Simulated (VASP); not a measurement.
# NaF, self-consistent run: which settings are enough?

NaF, molecule in box, 2 atoms in the cell. PBEsol; PAW potentials F, Na_pv (PBE set). VASP 6.6.1. The cell is changed on purpose: last atom moved by 0.05 Å along z.

Wanted: energy within 10 meV/atom; forces within 0.05 eV/Å.

What the run is for: forces.

Caution: the series after EDIFF ran at its loose choice, so their scatter is partly unfinished convergence.

POSCAR:
```
NaF
1.0
   11.0000000000      0.0000000000      0.0000000000
    0.0000000000     10.0000000000      0.0000000000
    0.0000000000      0.0000000000     10.0000000000
F Na
1 1
Direct
    0.4267409100      0.5291200000      0.4609550000
    0.5756227300      0.4750800000      0.5508450000
```

The series start from Plane-wave cutoff (eV): 520; Precision mode (PREC): Accurate; Electronic threshold (eV): 1e-6; Bands in all (NBANDS): 17; Aspherical gradient terms in the spheres (LASPH): yes; Projection operators (LREAL): Auto, ROPT -0.00025; Electronic algorithm: ALGO=Normal; Placing of the Fermi level (EFERMI): EFERMI=MIDGAP; Support grid and gradient cutoff: ADDGRID=False GGA_COMPAT=False; Density mixing: defaults. Each series keeps the choices made before it, and each single choice may use up half of a tolerance.

## Plane-wave cutoff (eV)

| Plane-wave cutoff (eV) | Energy less reference (meV/atom) | Forces, largest deviation (eV/Å) | SCF iterations | Time (s) |
|---|---|---|---|---|
| 400 | -4 | 0.008 | 28 | 31 |
| 460 | 1 | 0.001 | 29 | 38 |
| 520 | 2 | 0.003 | 28 | 55 |
| 600 | 1 | 0.001 | 29 | 65 |
| 720 (reference) | 0 | 0.000 | 29 | 86 |

Chosen: 400, the loosest value from which every tighter one stays within half of the tolerance.

## Precision mode (PREC)

| Precision mode (PREC) | Energy less reference (meV/atom) | Forces, largest deviation (eV/Å) | SCF iterations | Time (s) |
|---|---|---|---|---|
| SingleN | -20 | 0.009 | 28 | 6.2 |
| Normal | -2 | 0.002 | 28 | 14 |
| Accurate (reference) | 0 | 0.000 | 28 | 31 |

Chosen: Normal.

## Electronic threshold (eV)

| Electronic threshold (eV) | Energy less reference (meV/atom) | Forces, largest deviation (eV/Å) | SCF iterations | Time (s) |
|---|---|---|---|---|
| 0.001 | 0 | 0.010 | 19 | 8.9 |
| 0.0001 | 0 | 0.001 | 21 | 9.9 |
| 1e-5 | 0 | 0.000 | 25 | 13 |
| 1e-6 | 0 | 0.000 | 28 | 14 |
| 1e-7 | 0 | 0.000 | 29 | 15 |
| 1e-8 (reference) | 0 | 0.000 | 32 | 16 |

Chosen: 0.001.

## Bands in all (NBANDS)

| Bands in all (NBANDS) | Energy less reference (meV/atom) | Forces, largest deviation (eV/Å) | SCF iterations | Time (s) |
|---|---|---|---|---|
| 8 | 0 | 0.002 | 19 | 6.9 |
| 9 | 0 | 0.000 | 19 | 7.1 |
| 11 | 1 | 0.003 | 17 | 6.9 |
| 13 | 0 | 0.001 | 19 | 7.9 |
| 17 | 0 | 0.005 | 19 | 8.9 |
| 27 (reference) | 0 | 0.000 | 19 | 9.6 |

Chosen: 8.

## Aspherical gradient terms in the spheres (LASPH)

| Aspherical gradient terms in the spheres (LASPH) | Energy less reference (meV/atom) | Forces, largest deviation (eV/Å) | SCF iterations | Time (s) |
|---|---|---|---|---|
| yes | 0 | 0.000 | 19 | 6.9 |
| no | 0 | 0.003 | 19 | 6.3 |

Chosen: yes; no other choice that stays within half of the tolerance saves 30 % of the time.

## Projection operators (LREAL)

| Projection operators (LREAL) | Energy less reference (meV/atom) | Forces, largest deviation (eV/Å) | SCF iterations | Time (s) |
|---|---|---|---|---|
| Auto, ROPT -0.005 | 5 | 0.039 | 19 | 6.8 |
| Auto, ROPT -0.002 | 0 | 0.004 | 19 | 6.5 |
| Auto, ROPT -0.001 | 0 | 0.008 | 19 | 6.5 |
| Auto, ROPT -0.0005 | 0 | 0.002 | 19 | 6.8 |
| Auto, ROPT -0.00025 | 0 | 0.001 | 19 | 6.9 |
| Auto, ROPT -0.0001 | 0 | 0.000 | 19 | 6.6 |
| False (reference) | 0 | 0.000 | 19 | 6.7 |

Chosen: Auto, ROPT -0.002.

## Electronic algorithm

| Electronic algorithm | Energy less reference (meV/atom) | Forces, largest deviation (eV/Å) | SCF iterations | Time (s) |
|---|---|---|---|---|
| ALGO=Normal | 0 | 0.000 | 19 | 6.5 |
| ALGO=Fast | 0 | 0.003 | 20 | 7.4 |
| ALGO=VeryFast | no result | no result | 120 | 54 |
| ALGO=All ISEARCH=1 | 0 | 0.009 | 17 | 8.8 |
| ALGO=All ISEARCH=0 | 0 | 0.003 | 17 | 8.9 |
| ALGO=Damped TIME=0.4 | 0 | 0.011 | 19 | 6.5 |
| ALGO=Damped TIME=0.1 | 0 | 0.047 | 26 | 8.7 |

Chosen: ALGO=Normal.

All of these runs have EDIFF = 0.001, as chosen above, so part of the differences may be unfinished self-consistency or another electronic state.

## Placing of the Fermi level (EFERMI)

| Placing of the Fermi level (EFERMI) | Energy less reference (meV/atom) | Forces, largest deviation (eV/Å) | SCF iterations | Time (s) |
|---|---|---|---|---|
| EFERMI=MIDGAP | 0 | 0.000 | 19 | 6.5 |
| EFERMI=LEGACY | 0 | 0.000 | 19 | 6.6 |

Chosen: EFERMI=MIDGAP.

## Support grid and gradient cutoff

| Support grid and gradient cutoff | Energy less reference (meV/atom) | Forces, largest deviation (eV/Å) | SCF iterations | Time (s) |
|---|---|---|---|---|
| ADDGRID=False GGA_COMPAT=False | 0 | 0.000 | 19 | 6.5 |
| ADDGRID=True GGA_COMPAT=False | 0 | 0.001 | 19 | 12 |
| ADDGRID=False GGA_COMPAT=True | 0 | 0.002 | 19 | 6.2 |

Chosen: ADDGRID=False GGA_COMPAT=False.

## Density mixing

| Density mixing | Energy less reference (meV/atom) | Forces, largest deviation (eV/Å) | SCF iterations | Time (s) |
|---|---|---|---|---|
| defaults | 0 | 0.000 | 19 | 6.5 |
| AMIN=0.01 | 0 | 0.000 | 19 | 6.6 |
| AMIX=0.2 AMIN=0.01 | 0 | 0.006 | 21 | 7.5 |
| BMIX=3.0 AMIN=0.01 | 1 | 0.010 | 32 | 12 |
| AMIX=0.1 BMIX=0.0001 | -1 | 0.005 | 18 | 6.3 |
| AMIX=0.8 | 0 | 0.014 | 17 | 6.0 |
| MAXMIX=-10 | 0 | 0.000 | 19 | 7.1 |
| AMIX=0.4 AMIN=0.6 IMIX=2 | 0 | 0.011 | 25 | 9.4 |

Chosen: defaults.

## All choices together

| Input | Energy less reference (meV/atom) | Forces, largest deviation (eV/Å) | Time (s) |
|---|---|---|---|
| the program's defaults (naive) | 1 | 0.015 | 7.3 |
| chosen settings | -7 | 0.006 | 6.5 |
| reference settings throughout | 0 | 0.000 | 105 |

The tolerance is met.

Values of the reference run: Forces: -0.04106, 0.01995, -0.03436, 0.04106, -0.01995, 0.03436 eV/Å.

## The input

INCAR:
```
GGA = PS ; ISMEAR = 0
SIGMA = 0.03 ; LWAVE = F
LCHARG = F ; ISIF = 0
PREC = Normal ; LASPH = T
LREAL = Auto ; ALGO = Normal
EDIFF = 0.001 ; NELM = 120
GGA_COMPAT = F ; ENCUT = 400
EFERMI = MIDGAP ; NELMDL = -8
NBANDS = 8 ; ROPT = -0.002 -0.002
ADDGRID = F
```

KPOINTS:
```
k-points
0
Gamma
  1 1 1
```

Commands:
```
cat potpaw_PBE.64/F/POTCAR potpaw_PBE.64/Na_pv/POTCAR > POTCAR
mpirun -np 1 vasp_gam > vasp.out
```

The naive input happens to agree within the tolerance here, in 7.3 s.

The chosen input took VASP 6.6.1 6.5 s on 1 core (Intel Xeon 6975P-C (Granite Rapids)), a shared host.

## An input that fails: mixing far too strong

VASP's message: ERROR FEXCP: supplied Exchange-correletion table is too small, maximal index : 4332.

Changes against the starting input:
```
- NELM = 120
+ NELM = 95
+ IMIX = 1
+ AMIX = 2.0
+ BMIX = 0.0001
```
